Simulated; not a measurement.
All numbers below come from DFT PBE, scalar-relativistic, plane waves, PAW. Settings: cutoff 420 eV, Γ-centred meshes spaced at most about 0.3 Å⁻¹, and about 0.25 Å⁻¹ or finer for metals (2π included), Gaussian smearing. No spin polarisation.

These are static total energies at zero pressure.

Two relaxed structures of HfNb₃F:

1. Space group Cmmm (No. 65), orthorhombic, a = 5.392 Å, b = 10.704 Å, c = 3.974 Å. Hf is surrounded by 4 Nb at 2.70 Å; Nb on a site of symmetry m2m is surrounded by 3 Nb at 2.66–2.70 Å and 1 Hf at 2.70 Å; Nb on a site of symmetry mmm is surrounded by 2 F at 1.99 Å, 2 Nb at 2.66 Å and 2 Hf at 2.70 Å; around F lie 2 Nb at 1.99 Å.

2. Space group P4mm (No. 99), tetragonal, a = 4.457 Å, c = 6.328 Å. Around Hf lie 4 Nb at 2.79 Å, 2 Nb at 3.13–3.20 Å and 4 F at 3.62 Å; around Nb on a site of symmetry 4mm lie 4 Nb at 2.66 Å, 2 Hf at 3.13–3.20 Å and 4 F at 3.43 Å; Nb on a site of symmetry 2mm has 2 F at 2.23 Å, 2 Nb at 2.66 Å, 2 Hf at 2.79 Å and 4 Nb at 3.15 Å; F has 4 Nb at 2.23 Å, 4 Nb at 3.43 Å and 4 Hf at 3.62 Å.

Question: Which is lower in energy, and by how much?

Answer: Cell 2 is lower, by 297 meV/atom. Cell 1 has space group Cmmm (No. 65), 22.9 Å³/atom and no gap on its mesh; cell 2 has space group P4mm (No. 99), 25.1 Å³/atom and no gap. Counting Hf or Nb atoms around F (for each partner element, those within 1.25 times its shortest distance or 1.15 times the sum of covalent radii, where it is the nearest in units of that sum or under 1.3), cell 1 has F 2 and cell 2 has F 4. The lower one is the more open, so pressure narrows the difference. Even the lower one lies +0.49 eV/atom against the reference forms of the elements (uncorrected), so neither is stable at this level. Both come from invented guesses. The lowest form computed isn't among them: it has the antiperovskite type, space group Pm-3m (No. 221), 17.2 Å³/atom and lies 0.57 eV/atom below the best shown.

Spin–orbit coupling, which can matter for Hf, is left out. A magnetic state wasn't ruled out in cells without spin, among them Cmmm, P4mm. Cells relaxed within their symmetry can be saddle points. Some types were kept out of the candidates beforehand, so the set may lack a known form.
